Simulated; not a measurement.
# K2Te (Fm-3m): how far a G0W0 gap depends on its settings

How well converged is a G0W0 gap of antifluorite K2Te?

Program: an electronic-structure code. G0W0, plane waves. The values are computed, spin-unpolarised, and not measurements.

### Step 1. The system as given

The cell was relaxed beforehand with r2SCAN.

The symmetry is Fm-3m (No. 225, cubic); conventional cell a = 8.182 Å, 45.64 Å³ an atom. Te has 8 K at 3.54 Å; K has 4 Te at 3.54 Å.

Structure file:

```cif
data_structure
_symmetry_space_group_name_H-M 'Fm-3m'
_symmetry_Int_Tables_number 225
_cell_length_a 8.1817
_cell_length_b 8.1817
_cell_length_c 8.1817
_cell_angle_alpha 90.000
_cell_angle_beta 90.000
_cell_angle_gamma 90.000
_cell_volume 547.69
loop_
_atom_site_label
_atom_site_type_symbol
_atom_site_symmetry_multiplicity
_atom_site_Wyckoff_symbol
_atom_site_fract_x
_atom_site_fract_y
_atom_site_fract_z
_atom_site_occupancy
Te1 Te 4 a 0.00000 0.00000 0.00000 1
K1 K 8 c 0.25000 0.75000 0.75000 1
```

### Step 2. 222 empty bands, 80 eV

input.yaml

```yaml
crystal:
  lattice:
    - [0.0, 4.0908734558, 4.0908734558]
    - [4.0908734558, 0.0, 4.0908734558]
    - [4.0908734558, 4.0908734558, 0.0]
  atoms:
    - { symbol: Te, position: [0.0, 0.0, 0.0] }
    - { symbol: K, position: [0.25, 0.25, 0.25] }
    - { symbol: K, position: [0.75, 0.75, 0.75] }
kpoints:
  mp_grid: { grid: [4, 4, 4] }
hamiltonian:
  xc: pbe
scf:
  occupations: { method: fixed }
gw:
  n_empty_bands: 222
  ecut_chi: 80
  qp_bands: [v2, c2]
  qp_kpoints: band_edges
  screening: { model: contour_deformation }
```

Started as:

```sh
$ dft run input.yaml --threads 2 --pin off --max-ram 3686MiB --backend cpu --events-out ev --progress --plain --runs-dir out
```

The program printed:

```text
Warning: RAYON_NUM_THREADS=2 ignored (pool sized by the plan → 2); use --threads N
Engine: dft, x86_64-unknown-linux-gnu
Pseudopotentials: kind: paw
Pseudopotential: Te, paw, valence charge 16, recommended cutoff 420 eV (normal), Te.paw
Pseudopotential: K, paw, valence charge 9, recommended cutoff 420 eV (normal), K.paw
Functional definition: PBE
  parameter kappa = 0.804
  parameter beta = 0.06672455060314922
  exchange = pbe_x(kappa = kappa, mu = beta*pi^2/3)
  correlation = pbe_c(beta = beta)
Crystal: 3 atoms, lattice volume = 136.924 Å³
Basis set: ecut = 420 eV, 2685 PW (Γ)
Bands: 21, of which v1, the nominal top of the filled ones, is band 17 counted from 1 (16 counted from 0)
Symmetry: 48 space group operations
Space group: Fm-3m (ITA 225), of the structure as read, at distance tolerance 5.2e-5 Å
k-points: 8 of 64
Non-local potential: Te, projectors of the file, l = 0: 2, l = 1: 2, l = 2: 2, l = 3: 2
Non-local potential: K, projectors of the file, l = 0: 3, l = 1: 2, l = 2: 2
PAW form: soft (Blöchl's): semilocal exchange-correlation on the pseudo side does not see the compensation charge
PAW one-centre angular grid: Te, 590 points (default); XC on 64 Gauss nodes
PAW one-centre angular grid: K, 110 points (default); XC on 64 Gauss nodes
Initial density: superposition of atomic densities (neutral atoms: chi_scale 0, normalization atom), corrected by the library's trained network
Initial wavefunctions: pseudopotential atomic-orbital guess
Functional: x = pbe(κ = 0.804, μ = 0.2195149727645171), c = pbe(β = 0.06672455060314922)
SCF iter   1: F=—  HF=-10058.632059 eV  |F-HF|=—  |Δ(HF+E_count)|=         —  Δρ=2.79e-4  dr2=1.37e-4  ethr=1.77e-3  ⟨swp⟩=5.2  Hψ=702  notcnv=0  defer=12
preconditioner: auto → none  [insulator: Δε(μ)=2.204 eV  Ē_g=13.491 eV  n_scr=14 (ndim 8)  ℏωp=14.2 eV  f_vac=0.195  ε∞_Penn≈2.1]
SCF iter   2: F=—  HF=-10058.631670 eV  |F-HF|=—  |Δ(HF+E_count)|=   3.89e-4  Δρ=1.95e-4  dr2=8.24e-5  ethr=4.02e-7  ⟨swp⟩=3.0  Hψ=456  notcnv=0  defer=13
SCF iter   3: F=—  HF=-10058.631798 eV  |F-HF|=—  |Δ(HF+E_count)|=   1.28e-4  Δρ=8.85e-5  dr2=1.36e-5  ethr=2.42e-7  ⟨swp⟩=2.0  Hψ=318  notcnv=0  defer=12
SCF iter   4: F=—  HF=-10058.631874 eV  |F-HF|=—  |Δ(HF+E_count)|=   7.65e-5  Δρ=3.79e-5  dr2=3.18e-6  ethr=4.00e-8  ⟨swp⟩=3.2  Hψ=313  notcnv=0  defer=15
SCF iter   5: F=—  HF=-10058.631890 eV  |F-HF|=—  |Δ(HF+E_count)|=   1.56e-5  Δρ=2.65e-5  dr2=1.16e-6  ethr=9.34e-9  ⟨swp⟩=2.0  Hψ=209  notcnv=0  defer=15
SCF iter   6: F=-10058.631890 eV  HF=-10058.631890 eV  |F-HF|=8.06e-9  |Δ(HF+E_count)|=   3.86e-7  Δρ=1.23e-6  dr2=3.11e-9  ethr=2.94e-10  ⟨swp⟩=6.4  Hψ=933  notcnv=0
SCF 1 converged in 6 iterations: F = -10058.631890 eV  dr2 = 3.11e-9
NSCF: frozen V_eff on 8 k-points
G₀W₀ screening: q 1/8
G₀W₀ screening: q 2/8 (q-point 5)
G₀W₀ screening: q 3/8 (q-point 6)
G₀W₀ screening: q 4/8 (q-point 2)
G₀W₀ screening: q 5/8 (q-point 4)
G₀W₀ screening: q 6/8 (q-point 8)
G₀W₀ screening: q 7/8 (q-point 3)
G₀W₀ screening: q 8/8 (q-point 7)
G₀W₀ self-energy: k 1/8
G₀W₀ self-energy: k 2/8
G₀W₀ self-energy: k 3/8
G₀W₀ self-energy: k 4/8
G₀W₀ self-energy: k 5/8
G₀W₀ self-energy: k 6/8
G₀W₀ self-energy: k 7/8
G₀W₀ self-energy: k 8/8
NSCF: frozen V_eff on 1 k-points
SCF converged after 6 iterations
Free energy (F): -10058.631890 eV
Harris-Foulkes:  -10058.631890 eV  (|F-HF|=8.06e-9)
Internal energy: -10058.631890 eV  (E = F + TS)
E sigma→0 (E₀):  -10058.631890 eV
Fermi energy:    2.516823 eV
--- Per-component energies (eV) ---
  E_band       = -549.470781
  E_kinetic    = 688.987795
  E_local      = -3105.805595  (includes V_loc(G=0)·N_el)
  E_nonlocal   = -284.299630
  E_hartree    = 1512.606047
  E_xc         = -395.030694
  E_vxc        = -434.469072  (∫ρ·V_xc dr)
  E_paw        = -6226.792109  (= ΣΔE_a)
  E_vpaw       = -439.094271  (= ΣTr[D̂ρ^β])
  E_aug_tail   = -0.000182  (compensation charges beyond the density's cutoff)
  E_ewald      = -2248.297521
  E_smearing   = -0.000000  (= −TS)
  E_closure    = -0.000000  (closes the sum)
  Σ components = -10058.631890   (vs F -10058.631890, Δ=0.00e0)
--- Band table (eV; the first three rows and the last of 8) ---
  k-point 0: bands = ["-31.6698", "-31.6698", "-31.6698", "-31.6657", "-31.6657", "-27.0412", "-27.0162", "-10.5874", "-10.5874", "-10.5874", "-10.4842", "-10.4842", "-10.4842", "-6.0039", "2.4647", "2.4647", "2.4647", "4.6992", "7.5036", "7.5036", "9.0042"]
  k-point 1: bands = ["-31.6698", "-31.6698", "-31.6698", "-31.6657", "-31.6657", "-27.0374", "-27.0197", "-10.5806", "-10.5737", "-10.5737", "-10.5125", "-10.5006", "-10.5006", "-5.9414", "2.0537", "2.4912", "2.4912", "5.6728", "7.4781", "7.4781", "8.1943"]
  k-point 2: bands = ["-31.6698", "-31.6698", "-31.6698", "-31.6657", "-31.6657", "-27.0284", "-27.0283", "-10.5696", "-10.5443", "-10.5412", "-10.5412", "-10.5356", "-10.5356", "-5.8798", "1.8087", "2.5168", "2.5168", "6.4847", "7.1709", "7.5112", "7.5112"]
  k-point 7: bands = ["-31.6698", "-31.6698", "-31.6698", "-31.6657", "-31.6657", "-27.0283", "-27.0283", "-10.6504", "-10.6223", "-10.5413", "-10.5413", "-10.4625", "-10.4614", "-5.8427", "2.0898", "2.0898", "2.4650", "5.9718", "7.5584", "7.5584", "8.1294"]
--- G₀W₀: contour deformation, 6 samples at zero and on the imaginary axis and 2 off it, 64 q-points, 222 empty bands' worth ---
  eigenvalues of the whole cell's RPA ε∞ on this k-mesh (on a slab, of 1 + 4πα/V) = 3.1443, 3.1443, 3.1443; static W/v taken at q = 0 is 0.318038
  bands read: the sum over 239 bands ends inside a degenerate multiplet in 2 slots, whose members it reads at an even weight; the widest, k=0: bands 239 to 240 (counted from 1) at 1/2 each
  gw.qp_kpoints: band_edges: 8 of 8 stored k-points solved, in 1 pass; an edge of the gap read off the rows below is read off those points alone
    ik  band        ε_KS         Σx   Σc(E_QP)       V_xc       Z   E_QP_lin       E_QP  E_QP is
     0    16      2.4647   -14.3963     1.5010   -11.8391  0.7526     1.3734     1.4085  root
     0    17      2.4647   -14.3963     1.5010   -11.8391  0.7526     1.3734     1.4085  root
     0    18      4.6992    -3.9052    -2.7496    -6.8951  0.8124     4.9404     4.9394  root
     0    19      7.5036    -3.8554    -3.5254    -8.3278  0.7897     8.4756     8.4505  root
     1    16      2.4912   -14.5239     1.5122   -11.9513  0.7527     1.3955     1.4308  root
     1    17      2.4912   -14.5239     1.5122   -11.9513  0.7527     1.3955     1.4308  root
     1    18      5.6728    -4.6822    -2.8554    -7.8497  0.8018     5.9868     5.9849  root
     1    19      7.4781    -3.6267    -3.4172    -7.8333  0.7884     8.2854     8.2674  root
     2    16      2.5168   -14.6497     1.5237   -12.0611  0.7529     1.4166     1.4519  root
     2    17      2.5168   -14.6497     1.5237   -12.0611  0.7529     1.4166     1.4519  root
     2    18      6.4847    -4.0842    -3.1226    -7.6358  0.8015     6.9176     6.9137  root
     2    19      7.1709    -3.5769    -3.1760    -7.0843  0.7725     7.5062     7.5023  root
     3    16      2.4796   -14.5696     1.5343   -11.9622  0.7526     1.3701     1.4064  root
     3    17      2.4796   -14.5696     1.5343   -11.9622  0.7526     1.3701     1.4064  root
     3    18      5.8953    -4.4151    -2.8243    -7.5187  0.7985     6.1762     6.1746  root
     3    19      7.0125    -3.7211    -3.2844    -7.6581  0.7931     7.6765     7.6651  root
     4    16      2.3287   -14.3328     1.5716   -11.6645  0.7506     1.1917     1.2320  root
     4    17      2.5036   -14.6867     1.5445   -12.0649  0.7527     1.3899     1.4263  root
     4    18      6.1430    -3.0023    -2.8962    -6.2099  0.7981     6.4567     6.4544  root
     4    19      7.1563    -4.3911    -3.2904    -8.2880  0.7930     7.7719     7.7628  root
     5    16      2.2819   -14.2592     1.5800   -11.5808  0.7497     1.1423     1.1836  root
     5    17      2.5157   -14.6428     1.5213   -12.0573  0.7529     1.4162     1.4515  root
     5    18      6.4408    -3.8997    -2.9802    -7.2306  0.7909     6.7946     6.7915  root
     5    19      7.0354    -3.9397    -3.2284    -7.6959  0.7929     7.5703     7.5632  root
     6    16      2.4917   -14.7292     1.5663   -12.0736  0.7526     1.3648     1.4024  root
     6    17      2.4917   -14.7292     1.5663   -12.0736  0.7526     1.3648     1.4024  root
     6    18      5.6659    -2.6886    -2.7643    -5.7025  0.8049     5.9169     5.9156  root
     6    19      6.8177    -3.9714    -3.2728    -7.8983  0.7999     7.4811     7.4717  root
     7    16      2.0898   -13.9671     1.6269   -11.2233  0.7465     0.9262     0.9730  root
     7    17      2.4650   -14.6122     1.5667   -11.9502  0.7528     1.3315     1.3697  root
     7    18      5.9718    -2.8066    -2.8739    -5.9931  0.8003     6.2866     6.2844  root
     7    19      7.5584    -4.6560    -3.4410    -8.8594  0.7867     8.3364     8.3208  root
```

It took 45 s on 2 threads of Intel Xeon Platinum 8175M at 2.50GHz (Skylake/Cascade Lake), shared host; peak memory 0.61 GiB.

On its 4×4×4 mesh the gap goes from 2.18 eV (PBE) to 3.49 eV, a shift of +1.31 eV, with 222 empty bands and a screening cutoff of 80 eV. The renormalisation factors Z of the two edge bands lie between 0.75 and 0.81.

### Step 3. 515 empty bands, 140 eV

input.yaml: that of step 2 with these lines changed.

```diff
@@ -16,4 +16,4 @@
 gw:
-  n_empty_bands: 222
-  ecut_chi: 80
+  n_empty_bands: 515
+  ecut_chi: 140
   qp_bands: [v2, c2]
```

Started as:

```sh
$ dft run input.yaml --threads 2 --pin off --max-ram 3686MiB --backend cpu --events-out ev --progress --plain --runs-dir out
```

The program printed:

```text
Warning: RAYON_NUM_THREADS=2 ignored (pool sized by the plan → 2); use --threads N
Engine: dft, x86_64-unknown-linux-gnu
Pseudopotentials: kind: paw
Pseudopotential: Te, paw, valence charge 16, recommended cutoff 420 eV (normal), Te.paw
Pseudopotential: K, paw, valence charge 9, recommended cutoff 420 eV (normal), K.paw
Functional definition: PBE
  parameter kappa = 0.804
  parameter beta = 0.06672455060314922
  exchange = pbe_x(kappa = kappa, mu = beta*pi^2/3)
  correlation = pbe_c(beta = beta)
Crystal: 3 atoms, lattice volume = 136.924 Å³
Basis set: ecut = 420 eV, 2685 PW (Γ)
Bands: 21, of which v1, the nominal top of the filled ones, is band 17 counted from 1 (16 counted from 0)
Symmetry: 48 space group operations
Space group: Fm-3m (ITA 225), of the structure as read, at distance tolerance 5.2e-5 Å
k-points: 8 of 64
Non-local potential: Te, projectors of the file, l = 0: 2, l = 1: 2, l = 2: 2, l = 3: 2
Non-local potential: K, projectors of the file, l = 0: 3, l = 1: 2, l = 2: 2
PAW form: soft (Blöchl's): semilocal exchange-correlation on the pseudo side does not see the compensation charge
PAW one-centre angular grid: Te, 590 points (default); XC on 64 Gauss nodes
PAW one-centre angular grid: K, 110 points (default); XC on 64 Gauss nodes
Initial density: superposition of atomic densities (neutral atoms: chi_scale 0, normalization atom), corrected by the library's trained network
Initial wavefunctions: pseudopotential atomic-orbital guess
Functional: x = pbe(κ = 0.804, μ = 0.2195149727645171), c = pbe(β = 0.06672455060314922)
SCF iter   1: F=—  HF=-10058.632059 eV  |F-HF|=—  |Δ(HF+E_count)|=         —  Δρ=2.79e-4  dr2=1.37e-4  ethr=1.77e-3  ⟨swp⟩=5.2  Hψ=702  notcnv=0  defer=12
preconditioner: auto → none  [insulator: Δε(μ)=2.204 eV  Ē_g=13.491 eV  n_scr=14 (ndim 8)  ℏωp=14.2 eV  f_vac=0.195  ε∞_Penn≈2.1]
SCF iter   2: F=—  HF=-10058.631670 eV  |F-HF|=—  |Δ(HF+E_count)|=   3.89e-4  Δρ=1.95e-4  dr2=8.24e-5  ethr=4.02e-7  ⟨swp⟩=3.0  Hψ=456  notcnv=0  defer=13
SCF iter   3: F=—  HF=-10058.631798 eV  |F-HF|=—  |Δ(HF+E_count)|=   1.28e-4  Δρ=8.85e-5  dr2=1.36e-5  ethr=2.42e-7  ⟨swp⟩=2.0  Hψ=318  notcnv=0  defer=12
SCF iter   4: F=—  HF=-10058.631874 eV  |F-HF|=—  |Δ(HF+E_count)|=   7.65e-5  Δρ=3.79e-5  dr2=3.18e-6  ethr=4.00e-8  ⟨swp⟩=3.2  Hψ=313  notcnv=0  defer=15
SCF iter   5: F=—  HF=-10058.631890 eV  |F-HF|=—  |Δ(HF+E_count)|=   1.56e-5  Δρ=2.65e-5  dr2=1.16e-6  ethr=9.34e-9  ⟨swp⟩=2.0  Hψ=209  notcnv=0  defer=15
SCF iter   6: F=-10058.631890 eV  HF=-10058.631890 eV  |F-HF|=8.06e-9  |Δ(HF+E_count)|=   3.86e-7  Δρ=1.23e-6  dr2=3.11e-9  ethr=2.94e-10  ⟨swp⟩=6.4  Hψ=933  notcnv=0
SCF 1 converged in 6 iterations: F = -10058.631890 eV  dr2 = 3.11e-9
NSCF: frozen V_eff on 8 k-points
G₀W₀ screening: q 1/8
G₀W₀ screening: q 2/8 (q-point 5)
G₀W₀ screening: q 3/8 (q-point 6)
G₀W₀ screening: q 4/8 (q-point 2)
G₀W₀ screening: q 5/8 (q-point 4)
G₀W₀ screening: q 6/8 (q-point 8)
G₀W₀ screening: q 7/8 (q-point 3)
G₀W₀ screening: q 8/8 (q-point 7)
G₀W₀ self-energy: k 1/8
G₀W₀ self-energy: k 2/8
G₀W₀ self-energy: k 3/8
G₀W₀ self-energy: k 4/8
G₀W₀ self-energy: k 5/8
G₀W₀ self-energy: k 6/8
G₀W₀ self-energy: k 7/8
G₀W₀ self-energy: k 8/8
NSCF: frozen V_eff on 1 k-points
SCF converged after 6 iterations
Free energy (F): -10058.631890 eV
Harris-Foulkes:  -10058.631890 eV  (|F-HF|=8.06e-9)
Internal energy: -10058.631890 eV  (E = F + TS)
E sigma→0 (E₀):  -10058.631890 eV
Fermi energy:    2.516823 eV
--- Per-component energies (eV) ---
  E_band       = -549.470781
  E_kinetic    = 688.987795
  E_local      = -3105.805595  (includes V_loc(G=0)·N_el)
  E_nonlocal   = -284.299630
  E_hartree    = 1512.606047
  E_xc         = -395.030694
  E_vxc        = -434.469072  (∫ρ·V_xc dr)
  E_paw        = -6226.792109  (= ΣΔE_a)
  E_vpaw       = -439.094271  (= ΣTr[D̂ρ^β])
  E_aug_tail   = -0.000182  (compensation charges beyond the density's cutoff)
  E_ewald      = -2248.297521
  E_smearing   = -0.000000  (= −TS)
  E_closure    = -0.000000  (closes the sum)
  Σ components = -10058.631890   (vs F -10058.631890, Δ=0.00e0)
--- Band table (eV; the first three rows and the last of 8) ---
  k-point 0: bands = ["-31.6698", "-31.6698", "-31.6698", "-31.6657", "-31.6657", "-27.0412", "-27.0162", "-10.5874", "-10.5874", "-10.5874", "-10.4842", "-10.4842", "-10.4842", "-6.0039", "2.4647", "2.4647", "2.4647", "4.6992", "7.5036", "7.5036", "9.0042"]
  k-point 1: bands = ["-31.6698", "-31.6698", "-31.6698", "-31.6657", "-31.6657", "-27.0374", "-27.0197", "-10.5806", "-10.5737", "-10.5737", "-10.5125", "-10.5006", "-10.5006", "-5.9414", "2.0537", "2.4912", "2.4912", "5.6728", "7.4781", "7.4781", "8.1943"]
  k-point 2: bands = ["-31.6698", "-31.6698", "-31.6698", "-31.6657", "-31.6657", "-27.0284", "-27.0283", "-10.5696", "-10.5443", "-10.5412", "-10.5412", "-10.5356", "-10.5356", "-5.8798", "1.8087", "2.5168", "2.5168", "6.4847", "7.1709", "7.5112", "7.5112"]
  k-point 7: bands = ["-31.6698", "-31.6698", "-31.6698", "-31.6657", "-31.6657", "-27.0283", "-27.0283", "-10.6504", "-10.6223", "-10.5413", "-10.5413", "-10.4625", "-10.4614", "-5.8427", "2.0898", "2.0898", "2.4650", "5.9718", "7.5584", "7.5584", "8.1294"]
--- G₀W₀: contour deformation, 6 samples at zero and on the imaginary axis and 2 off it, 64 q-points, 515 empty bands' worth ---
  eigenvalues of the whole cell's RPA ε∞ on this k-mesh (on a slab, of 1 + 4πα/V) = 3.1440, 3.1440, 3.1440; static W/v taken at q = 0 is 0.318067
  bands read: the sum over 532 bands ends inside a degenerate multiplet in 2 slots, whose members it reads at an even weight; the widest, k=0: bands 531 to 533 (counted from 1) at 2/3 each
  gw.qp_kpoints: band_edges: 8 of 8 stored k-points solved, in 1 pass; an edge of the gap read off the rows below is read off those points alone
    ik  band        ε_KS         Σx   Σc(E_QP)       V_xc       Z   E_QP_lin       E_QP  E_QP is
     0    16      2.4647   -14.3963     1.3477   -11.8391  0.7517     1.2066     1.2552  root
     0    17      2.4647   -14.3963     1.3477   -11.8391  0.7517     1.2066     1.2552  root
     0    18      4.6992    -3.9052    -2.8091    -6.8951  0.8117     4.8805     4.8800  root
     0    19      7.5036    -3.8554    -3.6012    -8.3278  0.7889     8.3955     8.3747  root
     1    16      2.4912   -14.5239     1.3568   -11.9513  0.7518     1.2266     1.2754  root
     1    17      2.4912   -14.5239     1.3568   -11.9513  0.7518     1.2266     1.2754  root
     1    18      5.6728    -4.6822    -2.9405    -7.8497  0.8010     5.9008     5.8998  root
     1    19      7.4781    -3.6267    -3.4861    -7.8333  0.7877     8.2131     8.1985  root
     2    16      2.5168   -14.6497     1.3664   -12.0611  0.7519     1.2455     1.2946  root
     2    17      2.5168   -14.6497     1.3664   -12.0611  0.7519     1.2455     1.2946  root
     2    18      6.4847    -4.0842    -3.1826    -7.6358  0.8007     6.8565     6.8537  root
     2    19      7.1709    -3.5769    -3.2578    -7.0843  0.7718     7.4227     7.4205  root
     3    16      2.4796   -14.5696     1.3796   -11.9622  0.7516     1.2015     1.2517  root
     3    17      2.4796   -14.5696     1.3796   -11.9622  0.7516     1.2015     1.2517  root
     3    18      5.8953    -4.4151    -2.9074    -7.5187  0.7978     6.0922     6.0914  root
     3    19      7.0125    -3.7211    -3.3535    -7.6581  0.7925     7.6049     7.5960  root
     4    16      2.3287   -14.3328     1.4273   -11.6645  0.7497     1.0331     1.0877  root
     4    17      2.5036   -14.6867     1.3880   -12.0649  0.7517     1.2194     1.2698  root
     4    18      6.1430    -3.0023    -2.9487    -6.2099  0.7977     6.4034     6.4019  root
     4    19      7.1563    -4.3911    -3.3643    -8.2880  0.7922     7.6958     7.6889  root
     5    16      2.2819   -14.2592     1.4383   -11.5808  0.7488     0.9862     1.0419  root
     5    17      2.5157   -14.6428     1.3640   -12.0573  0.7519     1.2452     1.2942  root
     5    18      6.4408    -3.8997    -3.0590    -7.2306  0.7903     6.7146     6.7127  root
     5    19      7.0354    -3.9397    -3.2966    -7.6959  0.7922     7.5003     7.4950  root
     6    16      2.4917   -14.7292     1.4105   -12.0736  0.7516     1.1947     1.2465  root
     6    17      2.4917   -14.7292     1.4105   -12.0736  0.7516     1.1947     1.2465  root
     6    18      5.6659    -2.6886    -2.8045    -5.7025  0.8045     5.8763     5.8754  root
     6    19      6.8177    -3.9714    -3.3286    -7.8983  0.7992     7.4236     7.4159  root
     7    16      2.0898   -13.9671     1.4975   -11.2233  0.7456     0.7815     0.8436  root
     7    17      2.4650   -14.6122     1.4136   -11.9502  0.7518     1.1642     1.2166  root
     7    18      5.9718    -2.8066    -2.9221    -5.9931  0.7999     6.2377     6.2362  root
     7    19      7.5584    -4.6560    -3.5273    -8.8594  0.7858     8.2465     8.2345  root
```

Run time: 4.6 min. Hardware: 2 threads of Intel Xeon Platinum 8175M at 2.50GHz (Skylake/Cascade Lake), shared host; peak memory 1.3 GiB.

With 515 empty bands and 140 eV for the screening, the 4×4×4 mesh shows 2.18 eV for PBE and 3.59 eV for the quasiparticles (+1.41 eV). The renormalisation factors Z of the two edge bands lie between 0.75 and 0.81.

[end of part 1 of 2]
